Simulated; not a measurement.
**NaSbF₆: reading a single point**

```yaml
crystal:
  lattice:
    - [0.07276, 4.20731, 4.20329]
    - [4.23547, 0.03612, 4.23992]
    - [4.21493, 4.22341, 0.05665]
  atoms:
    - { symbol: Sb, position: [0.00930, 0.99791, 0.99097] }
    - { symbol: Na, position: [0.50709, 0.49765, 0.49817] }
    - { symbol: F, position: [0.80370, 0.21396, 0.21950] }
    - { symbol: F, position: [0.21921, 0.78711, 0.23357] }
    - { symbol: F, position: [0.21544, 0.78381, 0.77333] }
    - { symbol: F, position: [0.76802, 0.21676, 0.79778] }
    - { symbol: F, position: [0.20909, 0.23076, 0.79144] }
    - { symbol: F, position: [0.75362, 0.78405, 0.24010] }
```

The numbers come from plane-wave PAW DFT: r2SCAN, no spin polarisation, 500 eV, 4×4×4 (shifted by 0.5, 0.5, 0.5 steps) k points, fermi-dirac occupations (width 0.0219 eV). Nothing was relaxed. The cell carries a charge of -2 e on a uniform background.

(1) What is the band gap?

(2) Describe some of the short contacts.

(3) Where is the largest force?

(4) Which element gives electrons and which takes them?

Origin: a known structure type with other elements, at an estimated volume, so it need not be a known compound. Caveats: an odd or shifted mesh can miss the band edges, so this level's true gap may be smaller; no spin-orbit coupling, which can shift this gap by tenths of an eV; atoms or cell far from equilibrium; charged cell with a uniform background.

## Answers

(1) The gap on the k mesh is 1.12 eV; the mesh may miss the band edges, so the true gap of this level can be smaller.

(2) Sb–F at 1.81 Å: least valence density 1.03 e/Å³ and ELF 0.21 there. Na–F at 2.24 Å: least valence density 0.15 e/Å³ and ELF 0.02 there, a closed-shell (ionic or weak) contact. These are pseudo-fields; inside the PAW spheres they differ from the all-electron ones.

(3) The largest is on F5: 8.12 eV/Å, components (-8.11, -0.38, -0.08). It makes 179° with the line to a nearest neighbour, Sb1 at 1.81 Å, pointing away from it.

(4) Bader charges in e: Na +0.87, Sb +2.77, F -0.96 to -0.92. In the mean Sb gives up most and F takes most.

The run behind this (8 atoms in its input) took 87 s of wall time on one thread (processor not recorded). The program was a development build.
